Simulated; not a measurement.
Two states of VClO

```xyz
6
Lattice="7.7455 0.0000 0.0000 -0.0603 -3.5249 0.0000 0.0000 0.0000 16.4728" Properties=species:S:1:pos:R:3 pbc="T T T"
V     0.5751   -1.8139    0.8528
V     7.3030   -0.0277    2.6942
O     7.3285   -0.0306    0.9151
O     0.4760   -1.7372    2.6670
Cl    2.3972   -3.4968    0.8773
Cl    5.5060   -1.6703    2.7706
```

Single point with PBE, with U_eff = 2.37 eV on V d (all-electron-ortho-atomic projectors). Cutoff 420 eV, PAW datasets, 3×5×1 (shifted by 0.5, 0.5, 0 steps) k mesh, gaussian filling (width 0.0897 eV).

State A: V1 up, V2 down (collinear spin). State B: V1 up, V2 up (collinear spin).

Problem. Compare the two self-consistent states.

Solution. State B is lower by 8.1 meV an atom at zero smearing.

| state | free energy (meV/atom) | largest moment in a small sphere (μB) | net moment (μB/cell) | gap on mesh (eV) | pressure (GPa) | largest force (eV/Å) |
| --- | --- | --- | --- | --- | --- | --- |
| A | 8.1 | 1.35 | 0.00 | 1.27 | 0.2 | 2.42 |
| B | 0.0 | 1.50 | 4.00 | 1.07 | 0.2 | 2.52 |

Origin: a slab in vacuum, so it need not be a known compound. Caveats: the exchange-correlation potential is rough where the density is thin; an odd or shifted mesh can miss the band edges, so this level's true gap may be smaller; atoms or cell far from equilibrium; stress is the mean over slab and vacuum.

Cost: of two timed runs behind this (inputs of 6 atoms), the shorter took 44 s of wall time and the longer 57 s, on one thread (processor not recorded). The program was a development build.
